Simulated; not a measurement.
These are results of DFT PBE, scalar-relativistic, plane waves, PAW, not measurements. Settings: cutoff 420 eV, Γ-centred meshes spaced at most about 0.3 Å⁻¹, and about 0.25 Å⁻¹ or finer for metals (2π included), Gaussian smearing. Collinear spin in cells that started with moments and kept them past the coarse steps, no spin elsewhere.

All energies are static (0 K, no zero-point motion).

Two forms of GdYF were relaxed alike.

1. (site moments Y 0.1 (×2); Gd 6.8 (×2) μB)

```cif
data_structure
_symmetry_space_group_name_H-M 'P4_2/mmc'
_symmetry_Int_Tables_number 131
_cell_length_a 4.4909
_cell_length_b 4.4909
_cell_length_c 7.7335
_cell_angle_alpha 90.000
_cell_angle_beta 90.000
_cell_angle_gamma 90.000
_cell_volume 155.97
loop_
_atom_site_label
_atom_site_type_symbol
_atom_site_symmetry_multiplicity
_atom_site_Wyckoff_symbol
_atom_site_fract_x
_atom_site_fract_y
_atom_site_fract_z
_atom_site_occupancy
Y1 Y 2 e 0.00000 0.00000 0.75000 1
Gd1 Gd 2 b 0.50000 0.50000 0.00000 1
F1 F 2 c 0.50000 0.00000 0.50000 1
```

2. (site moments Y -0.5; Gd 6.6 μB)

```cif
data_structure
_symmetry_space_group_name_H-M 'P-6m2'
_symmetry_Int_Tables_number 187
_cell_length_a 3.9164
_cell_length_b 3.9164
_cell_length_c 6.5252
_cell_angle_alpha 90.000
_cell_angle_beta 90.000
_cell_angle_gamma 120.000
_cell_volume 86.67
loop_
_atom_site_label
_atom_site_type_symbol
_atom_site_symmetry_multiplicity
_atom_site_Wyckoff_symbol
_atom_site_fract_x
_atom_site_fract_y
_atom_site_fract_z
_atom_site_occupancy
Y1 Y 1 a 0.00000 0.00000 0.00000 1
Gd1 Gd 1 f 0.66667 0.33333 0.50000 1
F1 F 1 d 0.33333 0.66667 0.50000 1
```

Question: Which form is favoured at zero pressure, and by what margin per atom?

Answer: They are level within the accuracy (under 1 meV/atom apart). Cell 1 has space group P4_2/mmc (No. 131), 26.0 Å³/atom and no gap on its mesh; cell 2 has space group P-6m2 (No. 187), 28.9 Å³/atom and no gap. Counting F atoms around Gd and Y (those within 1.25 times the shortest such distance or 1.15 times the sum of covalent radii; the shortest distance is added where it is long for a bond), cell 1 has Gd 2, Y 4 from 3.0 Å and cell 2 has Gd 3, Y 6 from 4.0 Å. In cell 1, around Y lie 4 F at 2.96 Å, 8 Gd at 3.72 Å and 2 Y at 3.87 Å; around Gd lie 2 F at 2.25 Å, 8 Y at 3.72 Å and 2 Gd at 3.87 Å; around F lie 2 Gd at 2.25 Å and 4 Y at 2.96 Å. In cell 2, Y has 6 Y at 3.92 Å, 6 F at 3.97 Å and 6 Gd at 3.97 Å; Gd has 3 F at 2.26 Å, 6 Gd at 3.92 Å and 6 Y at 3.97 Å; around F lie 3 Gd at 2.26 Å, 6 F at 3.92 Å and 6 Y at 3.97 Å. Both come from invented guesses.

The k mesh leaves some 4 meV/atom of noise in the energy of each metallic cell. The 4f shell of Gd is treated without a Hubbard U, which places its levels poorly. Another magnetic order may lie lower. Cells relaxed within their symmetry can be saddle points.

Of two of the runs behind this (PBE cell relaxation; inputs of 3 to 6 atoms), the shorter needed 74 s of wall time and the longer 2.1 min, on one thread of AMD EPYC 9R45 (Zen 5). Launch command: `dft run input.yaml --threads 1 --pin off --max-ram 2560MiB --backend cpu --events-out ev --progress --plain --runs-dir out`. The hosts were shared, so the times are rough. The program was a development build.
